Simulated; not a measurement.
## What DFT gives for MnIn₂

```
In Mn
1.0
     5.16788   -2.99743    0.00000
     1.72263   -2.99743  -15.34989
     3.44525    0.00000  -15.34989
In Mn
4 2
Direct
  0.07087 0.42313 0.18213
  0.57087 0.92313 0.68213
  0.17613 0.31787 0.07687
  0.67613 0.81787 0.57687
  0.28990 0.86970 0.63030
  0.78990 0.36970 0.13030
```

Method: LDA, non-collinear spin; PAW, plane waves to 420 eV, 3×6×6 Γ-centred mesh, fermi-dirac occupations (width 0.1 eV), atoms fixed.

Magnetic state (reached from a saved solution, and it need not be the lowest): Mn5 along (0.22, 0.00, -0.98), Mn6 along (-0.22, 0.00, 0.98).

At the Fermi level: It is a metal, with about 7.1 states/eV a cell as the mean within 0.25 eV of the Fermi level, mostly Mn d (52 %) and In p (37 %).
Formation energy: 0.93 eV an atom against the elements' usual phases (free molecules for gases, crystals otherwise, with no correction for O₂ or N₂), so at this geometry it isn't bound against them. Relaxing would lower it.
Stress: The pressure is 0.8 GPa (compression positive), so with the atoms held at these fractions the cell would first expand; the forces are large, so a full relaxation may end otherwise. The principal stresses -1.0, -0.3, 3.8 GPa differ, so its shape would change too.
Charges: Bader charges in e: Mn +0.05, In -0.02. In the mean Mn gives up most and In takes most.
Forces: The largest is on In1 (and as large on other atoms): 1.17 eV/Å, components (0.02, -0.02, -1.17). It makes 129° with the line to a nearest neighbour, Mn5 at 2.57 Å.

Origin: a known structure type with other elements, at an estimated volume, so it need not be a known compound. Caveats: the exchange-correlation potential is rough where the density is thin; the k mesh is coarse if the cell is a metal.

Cost: the run behind this (6 atoms in its input) needed 7.8 min of wall time on 2 threads (processor not recorded). The program was a development build.
